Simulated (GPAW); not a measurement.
The system is ZrO.

```xyz
2
Lattice="1.8266 -2.9188 0.0000 1.8266 2.9188 0.0000 0.0000 0.0000 2.6199" Properties=species:S:1:pos:R:3 pbc="T T T"
Zr    0.0000    0.0000    0.0000
O     1.8266    0.0000    0.0000
```

The cell was built by a generator and needn't be a form met in nature.

Base run:

| Quantity | Value |
| --- | --- |
| Program | GPAW 26.7.0 |
| Functional | PBE |
| Potentials or basis | GPAW PAW data sets (gpaw-data 1.2.1) |
| Cutoff | 650 eV |
| Basis | pw |
| k mesh | 7 × 7 × 8 |
| Occupations | fermi-dirac, width 0.05 eV |
| Spin | no spin polarisation |

Its results: band gap on the k mesh none (metal or under the smearing width); pressure 59.3 GPa.

Question: The run is repeated on the same cell with these changes: cutoff from 650 eV to 600 eV. What comes out?

Answer: Band gap on the k mesh none (metal or under the smearing width); pressure 57.6 GPa.

Caveats: the cutoff is short for stress and forces, so pressures can be off by a GPa or more; the pressure on the cell as given is tens of GPa.

Cost: of two timed runs behind this (PBE single point; inputs of 2 atoms), the shorter took 23 s of wall time and the longer 24 s, on one thread of Arm Neoverse V1 or Arm Neoverse V2. The hosts were shared, so the times are rough.
